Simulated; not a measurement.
# Zr2PdS3: competing structures

All numbers below come from an electronic-structure code, DFT PBE, scalar-relativistic, plane waves, PAW. Settings: cutoff 420 eV, Γ-centred meshes spaced at most about 0.3 Å⁻¹, and about 0.25 Å⁻¹ or finer for metals (2π included), Gaussian smearing. No spin polarisation.

The zero of energy is the elements' standard structures at the same level; no fitted shifts are applied.

These are static total energies at zero pressure. Larger cells and other orderings weren't all tried, so the list isn't exhaustive. The reference form of S is held partly by dispersion forces, which this level lacks.

Invented guesses were relaxed alike, and ends that match in structure were merged. ΔE counts from the first row. Coordination counts S atoms around Pd and Zr (those within 1.25 times the shortest such distance or 1.15 times the sum of covalent radii, 1.27 where that leaves under three; a plus sign parts nearer from farther groups; the shortest distance is added where it exceeds 1.18 times the sum of covalent radii). The ends were matched against large subsets of the Crystallography Open Database and the Materials Project, so a missing match doesn't prove that a structure is unreported.

| # | reached from | type and space group | atoms | Å³/atom | coordination | ΔE (meV/atom) | gap on mesh (eV) | in databases |
| --- | --- | --- | --- | --- | --- | --- | --- | --- |
| 1 | Mn3CoAs2 type (P-4m2) | P-4m2 (No. 115) | 6 | 17.2 | Zr 7, Pd 4 | 0 | 0.00 | no match |
| 2 | Li3Tl2Cd type (P4/mmm) | P4/mmm (No. 123) | 6 | 16.9 | Zr 8, Pd 8 from 2.9 Å | 261 | 0.00 | no match |
| 3 | LaNi3Rh2 type (P6/mmm) | P6/mmm (No. 191) | 6 | 20.9 | Zr 6, Pd 12 from 3.7 Å | 444 | 0.00 | no match |
| 4 | random cell | P6/mmm (No. 191) | 6 | 28.7 | Zr 6, Pd 12 from 4.6 Å | 1613 | 0.00 | no match |
| 5 | random cell | P4/mmm (No. 123) | 6 | 27.8 | Zr 1+4, Pd 4 | 1948 | 0.00 | no match |

The lowest: Space group P-4m2 (No. 115), tetragonal, a = 3.636 Å, c = 7.787 Å. Zr has 7 S at 2.67–2.83 Å and 2 Pd at 2.83 Å; Pd has 4 S at 2.57 Å and 4 Zr at 2.83 Å; around S on a site of symmetry -4m2 lie 4 Pd at 2.57 Å and 4 Zr at 2.83 Å; S on a site of symmetry 2mm has 5 Zr at 2.67–2.72 Å. Its energy over the elements is −1.28 eV/atom. A negative formation energy is needed for stability but isn't enough: competing phases decide. An observed structure of this formula, if there is one, may be missing.

Space group P-4m2 (No. 115). a = 3.636 Å, b = 3.636 Å, c = 7.787 Å, α = 90.00°, β = 90.00°, γ = 90.00°
```csv
atom,site,symmetry,x,y,z
Zr,2g,2mm.,0.5000,0.0000,0.2782
Pd,1b,-4m2,0.5000,0.5000,0.0000
S,1a,-4m2,0.0000,0.0000,0.0000
S,2g,2mm.,0.5000,0.0000,0.6269
```

The second: Space group P4/mmm (No. 123), tetragonal, a = 3.243 Å, c = 9.629 Å. Zr has 4 S at 2.65 Å, 4 S at 2.88 Å, 1 Pd at 3.07 Å, 4 Zr at 3.24 Å and 1 Zr at 3.49 Å; around Pd lie 8 S at 2.88 Å, 2 Zr at 3.07 Å and 4 Pd at 3.24 Å; S on a site of symmetry 4mm has 4 Zr at 2.65 Å, 4 Pd at 2.88 Å and 5 S at 3.07–3.24 Å; around S on a site of symmetry 4/mmm lie 8 Zr at 2.88 Å and 6 S at 3.07–3.24 Å. Counting S atoms around Pd and Zr, the first has Zr 7, Pd 4 and the second has Zr 8, Pd 8 from 2.9 Å. Cells relaxed within their symmetry can be saddle points. Some candidate types were left out of the draw beforehand, so a known form may be missing.
